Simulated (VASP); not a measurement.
## RbAu under changes of volume

One of the cells (45.502 Å³/atom); the others are scaled copies at fixed shape and fractional positions:

```xyz
2
Lattice="4.8850 0.0000 0.0000 -2.4425 4.2305 0.0000 0.0000 0.0000 4.4035" Properties=species:S:1:pos:R:3 pbc="T T T"
Rb    0.0000    0.0000    2.2018
Au    2.4425    1.4102    0.0000
```

The cell was built by a generator and needn't be a form met in nature.

* Program: VASP 6.6.1
* Functional: PBE
* Potentials or basis: VASP PAW PBE potentials, release 64 (Rb_sv, Au)
* Cutoff: 520 eV
* k mesh: 6 × 6 × 6
* Occupations: fermi-dirac, width 0.05 eV
* Spin: no spin polarisation

```csv
volume (Å³/atom),energy over the lowest point (meV/atom),pressure (GPa),gap on the mesh (eV)
41.933,?,?,?
42.825,2.72,0.4,1.90
43.717,0.68,0.2,1.91
45.502,0.00,-0.1,1.92
46.394,1.13,-0.3,1.93
47.286,3.09,-0.4,1.94
```

Q: What does the run at 41.933 Å³/atom give?

A: Energy over the lowest point 6.06 meV/atom; pressure 0.7 GPa; gap on the mesh 1.89 eV.

Worked out: A Birch-Murnaghan fit of order 3 (a polynomial in V^(-2/3)) to the other rows has its minimum at 44.88 Å³/atom with B0 = V·E''(V) = 9.2 GPa and B' = 4.7 at fixed shape and positions, which overstates the stiffness. It gives 6.08 meV/atom at 41.933 Å³/atom, against the run's 6.06, and -dE/dV = 0.7 GPa, against 0.7. A straight line through the other rows of the gap, of slope 0.381 eV per unit of ln V, extrapolates to 1.89 eV, against the run's 1.89.

Energies are extrapolated to zero smearing.

Caveats: spin-orbit coupling is left out, which moves the levels of the heavy elements.

A mesh can miss the band edges.

Run times: 6 timed runs behind this (PBE equation of state; inputs of 2 atoms) took 46 s to 1.7 min of wall time each (median 77 s), on one MPI rank of Intel Xeon Platinum 8488C (Sapphire Rapids). Launch command: `mpirun -np 1 vasp_std > vasp.out`. The hosts were shared with other jobs, which can slow a run.
